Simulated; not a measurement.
Method: DFT PBE, scalar-relativistic, plane waves, PAW. Settings: cutoff 420 eV, Γ-centred meshes spaced at most about 0.3 Å⁻¹, and about 0.25 Å⁻¹ or finer for metals (2π included), Gaussian smearing. No spin polarisation.

These are static total energies at zero pressure.

Two relaxed structures of Al3As:

A.

```yaml
crystal:
  lattice:
    - [4.76722, 0.00000, 0.00000]
    - [0.00000, 5.88722, 0.00000]
    - [0.00000, 0.00000, 5.01987]
  atoms:
    - { symbol: Al, position: [0.00000, 0.25745, 0.85519] }
    - { symbol: Al, position: [0.00000, 0.74255, 0.85519] }
    - { symbol: Al, position: [0.50000, 0.75745, 0.14481] }
    - { symbol: Al, position: [0.50000, 0.24255, 0.14481] }
    - { symbol: Al, position: [0.50000, 0.00000, 0.67011] }
    - { symbol: Al, position: [0.00000, 0.50000, 0.32989] }
    - { symbol: As, position: [0.00000, 0.00000, 0.39535] }
    - { symbol: As, position: [0.50000, 0.50000, 0.60466] }
```

B.

```yaml
crystal:
  lattice:
    - [5.73269, 0.00000, 0.00000]
    - [-2.86635, 4.96466, 0.00000]
    - [0.00000, 0.00000, 4.94583]
  atoms:
    - { symbol: Al, position: [0.16504, 0.33009, 0.75000] }
    - { symbol: Al, position: [0.66991, 0.83496, 0.75000] }
    - { symbol: Al, position: [0.16504, 0.83496, 0.75000] }
    - { symbol: Al, position: [0.83496, 0.66991, 0.25000] }
    - { symbol: Al, position: [0.33009, 0.16504, 0.25000] }
    - { symbol: Al, position: [0.83496, 0.16504, 0.25000] }
    - { symbol: As, position: [0.66667, 0.33333, 0.75000] }
    - { symbol: As, position: [0.33333, 0.66667, 0.25000] }
```

**Question.** Which arrangement of the elements on these sites is preferred, and by what margin?

**Answer.** A is lower, by 21 meV/atom. The two share one framework of sites and differ in which element sits where. A has Al and As ordered on hcp sites, space group Pmmn (No. 59), 17.6 Å³/atom and no gap on its mesh; B has the Ni3Sn (D0_19) type, space group P6_3/mmc (No. 194), 17.6 Å³/atom and no gap. Counting Al atoms around As (those within 1.25 times the shortest such distance or 1.15 times the sum of covalent radii; the shortest distance is added where it is long for a bond), A has As 12 and B has As 12 from 2.9 Å. Even the lower one lies +0.09 eV/atom against the reference forms of the elements (uncorrected), so neither is stable at this level. Both come from invented guesses. The lowest form computed isn't among them: it has space group R-3c (No. 167), 19.0 Å³/atom and lies 34 meV/atom below the best shown.

The k mesh leaves some 4 meV/atom of noise in the energy of each metallic cell. Cells relaxed within their symmetry can be saddle points.
